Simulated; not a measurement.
Method: DFT PBE, scalar-relativistic, plane waves, PAW. All cells share a 420 eV cutoff and Γ-centred k meshes spaced at most about 0.3 Å⁻¹ (about 0.25 or finer for metals, 2π included). Collinear spin in cells that started with moments and kept them past the coarse steps, no spin elsewhere.

These are static total energies at zero pressure.

Two forms of La2NbF3 were relaxed alike.

1. (site moments Nb 3.3 μB)

```
CELL_PARAMETERS angstrom
7.84176 0.00000 0.00000
-3.92088 6.79116 0.00000
0.00000 0.00000 3.72100
ATOMIC_POSITIONS crystal
La 0.33333 0.66667 0.00000
La 0.66667 0.33333 0.00000
Nb 0.00000 0.00000 0.00000
F 0.50000 0.00000 0.00000
F 0.00000 0.50000 0.00000
F 0.50000 0.50000 0.00000
```

2. (site moments Nb 2.5 μB)

```
CELL_PARAMETERS angstrom
5.97245 0.00000 0.00000
-2.98623 5.17229 0.00000
0.00000 0.00000 3.87693
ATOMIC_POSITIONS crystal
La 0.33333 0.66667 0.00000
La 0.66667 0.33333 0.00000
Nb 0.00000 0.00000 0.00000
F 0.50000 0.00000 0.50000
F 0.00000 0.50000 0.50000
F 0.50000 0.50000 0.50000
```

**Question.** Which form is favoured at zero pressure, and by what margin per atom?

**Answer.** Cell 2 is lower, by 0.30 eV/atom. Cell 1 has space group P6/mmm (No. 191), 33.0 Å³/atom and no gap on its mesh; cell 2 has space group P6/mmm (No. 191), 20.0 Å³/atom and no gap. Counting F atoms around La and Nb (those within 1.25 times the shortest such distance or 1.15 times the sum of covalent radii, 1.27 where that leaves under three; the shortest distance is added where it exceeds 1.18 times the sum of covalent radii), cell 1 has La 3, Nb 6 from 3.9 Å and cell 2 has La 6, Nb 12 from 3.6 Å. The denser one is the lower, and pressure would at first widen the difference. In cell 1, La has 3 F at 2.26 Å, 2 La at 3.72 Å, 6 F at 4.36 Å, 3 La at 4.53 Å and 3 Nb at 4.53 Å; Nb is surrounded by 2 Nb at 3.72 Å, 6 F at 3.92 Å and 6 La at 4.53 Å; around F lie 2 La at 2.26 Å, 6 F at 3.72–3.92 Å and 2 Nb at 3.92 Å. In cell 2, around La lie 6 F at 2.59 Å, 3 Nb at 3.45 Å and 3 La at 3.45 Å; Nb has 6 La at 3.45 Å, 12 F at 3.56 Å and 2 Nb at 3.88 Å; F is surrounded by 4 La at 2.59 Å, 4 F at 2.99 Å and 4 Nb at 3.56 Å. Both come from invented guesses.

Another magnetic order may lie lower. Cells relaxed within their symmetry can be saddle points.

Of two of the runs behind this (PBE cell relaxation; inputs of 6 atoms), the shorter took 3.2 min of wall time and the longer 4.7 min, on one thread of Arm Neoverse V1. Launch command: `dft run input.yaml --threads 1 --pin off --max-ram 2560MiB --backend cpu --events-out ev --progress --plain --runs-dir out`. The hosts were shared, so the times are rough. The program was a development build.
